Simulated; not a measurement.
An ordered 4-atom cell of AlBP2 on the zincblende lattice, 4 atoms and 16 valence electrons in a cell of about 64 Å³, was run 9 times, each time on 2 threads of Intel(R) Xeon(R) 6975P-C (Granite Rapids), with other jobs on the host. The times are single readings and vary with the host's load.

```json
{"run": "G0W0, PBE, 104 empty bands, 80 eV", "k mesh": "4×4×4", "irreducible k": "13", "cutoff (eV)": "420", "plane waves": "1249", "bands": "12", "SCF iterations": "7", "wall time": "16 s", "peak host memory (GiB)": "0.46"}
{"run": "G0W0, PBE, 241 empty bands, 140 eV", "k mesh": "4×4×4", "irreducible k": "13", "cutoff (eV)": "420", "plane waves": "1249", "bands": "12", "SCF iterations": "7", "wall time": "?", "peak host memory (GiB)": "?"}
{"run": "G0W0, PBE, 443 empty bands, 210 eV", "k mesh": "4×4×4", "irreducible k": "13", "cutoff (eV)": "420", "plane waves": "1249", "bands": "12", "SCF iterations": "7", "wall time": "3.6 min", "peak host memory (GiB)": "1"}
{"run": "G0W0, HSE06, 241 empty bands, 140 eV", "k mesh": "4×4×4", "irreducible k": "13", "cutoff (eV)": "420", "plane waves": "1249", "bands": "12", "SCF iterations": "14", "wall time": "2 min", "peak host memory (GiB)": "1.1"}
{"run": "G0W0, LDA, 241 empty bands, 140 eV", "k mesh": "4×4×4", "irreducible k": "13", "cutoff (eV)": "420", "plane waves": "1249", "bands": "12", "SCF iterations": "7", "wall time": "?", "peak host memory (GiB)": "?"}
{"run": "G0W0, r2SCAN, 241 empty bands, 140 eV", "k mesh": "4×4×4", "irreducible k": "13", "cutoff (eV)": "500", "plane waves": "1647", "bands": "12", "SCF iterations": "7", "wall time": "?", "peak host memory (GiB)": "?"}
{"run": "G0W0, PBE, 241 empty bands, 140 eV, plasmon pole", "k mesh": "4×4×4", "irreducible k": "13", "cutoff (eV)": "420", "plane waves": "1249", "bands": "12", "SCF iterations": "7", "wall time": "65 s", "peak host memory (GiB)": "0.8"}
{"run": "G0W0, PBE, 104 empty bands, 80 eV", "k mesh": "6×6×6", "irreducible k": "32", "cutoff (eV)": "420", "plane waves": "1249", "bands": "12", "SCF iterations": "7", "wall time": "?", "peak host memory (GiB)": "?"}
{"run": "G0W0, PBE, 241 empty bands, 140 eV, norm-conserving", "k mesh": "4×4×4", "irreducible k": "13", "cutoff (eV)": "1116", "plane waves": "5439", "bands": "12", "SCF iterations": "9", "wall time": "2.4 min", "peak host memory (GiB)": "1.2"}
```

**Question.** What time and memory did the runs marked ? need?

**Answer.**
```tsv
run	wall time	peak host memory (GiB)
G0W0, PBE, 104 empty bands, 80 eV	120 s	0.52
G0W0, LDA, 241 empty bands, 140 eV	62 s	0.69
G0W0, r2SCAN, 241 empty bands, 140 eV	71 s	1
G0W0, PBE, 241 empty bands, 140 eV	59 s	0.7
```
